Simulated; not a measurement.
Elements on the sites of an ideal rock salt lattice, at a guessed lattice constant:

```
Ge Se Ag Te
1.0
    -4.96390   -4.96390    0.00000
     0.00000    4.96390    4.96390
    -4.96390    4.96390   -4.96390
Ge Se Ag Te
6 6 6 6
Direct
  0.50000 0.00000 0.00000
  0.00000 0.00000 0.00000
  0.66667 0.33333 0.33333
  0.16667 0.33333 0.33333
  0.00000 0.50000 0.00000
  0.66667 0.83333 0.33333
  0.66667 0.33333 0.83333
  0.83333 0.66667 0.16667
  0.16667 0.83333 0.83333
  0.66667 0.83333 0.83333
  0.50000 0.00000 0.50000
  0.83333 0.16667 0.16667
  0.83333 0.16667 0.66667
  0.33333 0.16667 0.66667
  0.50000 0.50000 0.00000
  0.83333 0.66667 0.66667
  0.33333 0.66667 0.66667
  0.16667 0.83333 0.33333
  0.16667 0.33333 0.83333
  0.50000 0.50000 0.50000
  0.00000 0.50000 0.50000
  0.33333 0.66667 0.16667
  0.00000 0.00000 0.50000
  0.33333 0.16667 0.16667
```

Cell and atoms were relaxed without symmetry on coarser meshes and computed once more. Method: DFT PBE, scalar-relativistic, plane waves, PAW.

Settings: cutoff 420 eV, Γ-centred mesh 5×5×4 on the computed 24-atom cell, Gaussian smearing of 0.10 eV; no spin polarisation.

The relaxation ran on 2×2×2 (shifted) k points with a smearing of 0.1 eV, from sites shaken by 0.02 Å.

What does the relaxation give?

A volume of 23.90 Å³/atom and no gap on the mesh. It lies 0.08 eV/atom below the elements' standard states (static lattices, no corrections for gases). The atoms leave their sites by 0.16 Å (root mean square) and 0.27 Å at most, and the cell stretches by up to 2.3 % at fixed volume.

```
Ge Se Ag Te
1.0
    -5.85744   -5.65932    0.07943
    -0.06887    5.64877    5.75037
    -5.79637    5.67768   -5.71041
Ge Se Ag Te
6 6 6 6
Direct
  0.53830 0.02080 0.99754
  0.98225 0.98043 0.99030
  0.67166 0.33153 0.32916
  0.19375 0.34934 0.34884
  0.98522 0.51031 0.99258
  0.66798 0.85376 0.33860
  0.66720 0.32265 0.84283
  0.81769 0.64561 0.15513
  0.15189 0.81744 0.84200
  0.66219 0.83196 0.83982
  0.52392 0.01641 0.50112
  0.81984 0.15981 0.15986
  0.82383 0.15956 0.66815
  0.34862 0.15727 0.66841
  0.50363 0.49719 0.99258
  0.84138 0.67536 0.68498
  0.33598 0.68879 0.67468
  0.15928 0.82729 0.32087
  0.16121 0.31674 0.82370
  0.50534 0.51492 0.50811
  0.99791 0.51170 0.49690
  0.32669 0.65932 0.16147
  0.00348 0.99537 0.49123
  0.32041 0.15731 0.16527
```

The final mesh leaves forces up to 0.23 eV/Å and stresses up to 0.6 GPa: the relaxation ran on a coarser mesh, so the cell's shape, its bonds and its energy belong partly to that mesh.

Spin-orbit coupling is left out, which matters for the bands of heavy elements.

Cost: 2 runs of about 61 core-minutes in all (earlier runs that led there not counted), on Arm Neoverse V2 (shared hosts).